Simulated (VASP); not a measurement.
The system is GeP3.

```
CELL_PARAMETERS angstrom
3.56991 2.06109 3.35200
-3.56991 2.06109 3.35200
0.00000 -4.12218 3.35200
ATOMIC_POSITIONS crystal
Ge 0.76004 0.76004 0.76004
Ge 0.23996 0.23996 0.23996
P 0.28990 0.28990 0.76418
P 0.23582 0.71010 0.71010
P 0.76418 0.28990 0.28990
P 0.71010 0.71010 0.23582
P 0.71010 0.23582 0.71010
P 0.28990 0.76418 0.28990
```

The cell was built by a generator and needn't be a form met in nature.

```yaml
Program: VASP 6.6.1
Task: relaxation of cell and atoms
Functional: PBE
Potentials_or_basis: VASP PAW PBE potentials, release 64 (Ge_d, P)
Cutoff: 520 eV
k_mesh: 6 × 6 × 6
Occupations: gaussian, width 0.1 eV
Spin: no spin polarisation
```

At the start: pressure -0.1 GPa; volume 18.50 Å³/atom.

Task: How do energy, volume and symmetry change on relaxing?

Result: Over 15 steps the energy falls by 2.2 meV/atom and the volume is 18.43 Å³/atom (-0.4 %); space group R-3m (No. 166, to 0.05 Å).

The path:
```csv
step,energy change (eV),largest force (eV/Å),pressure (GPa),volume (Å³)
1,0.0000,0.2320,-0.05,147.98
2,-0.0122,0.0856,-0.44,147.85
3,-0.0127,0.1030,-0.54,147.82
4,-0.0155,0.0593,0.25,146.37
5,-0.0156,0.0683,0.13,146.60
6,-0.0164,0.0335,0.08,146.71
7,-0.0165,0.0142,0.04,146.78
8,-0.0165,0.0161,0.05,146.79
9,-0.0168,0.0138,0.03,146.97
10,-0.0172,0.0166,-0.04,147.50
11,-0.0172,0.0177,-0.10,147.57
12,-0.0172,0.0169,-0.02,147.52
13,-0.0172,0.0172,-0.10,147.55
14,-0.0168,0.0385,0.24,147.08
15,-0.0172,0.0056,0.03,147.43
```

Final structure:
```xyz
8
Lattice="3.5428 2.0455 3.3906 -3.5428 2.0455 3.3906 0.0000 -4.0909 3.3906" Properties=species:S:1:pos:R:3 pbc="T T T"
Ge    0.0000    0.0000    7.7507
Ge    0.0000    0.0000    2.4212
P     0.0000   -1.9517    4.5473
P    -1.6902   -0.9758    5.6246
P     1.6902    0.9758    4.5473
P     0.0000    1.9517    5.6246
P     1.6902   -0.9758    5.6246
P    -1.6902    0.9758    4.5473
```

Time and hardware: the PBE cell relaxation behind this (8 atoms in its input) took 2.6 min of wall time on 4 MPI ranks of AMD EPYC 9R45 (Zen 5). Command: `mpirun -np 4 vasp_std > vasp.out`. The host was shared with other jobs, which can slow a run.
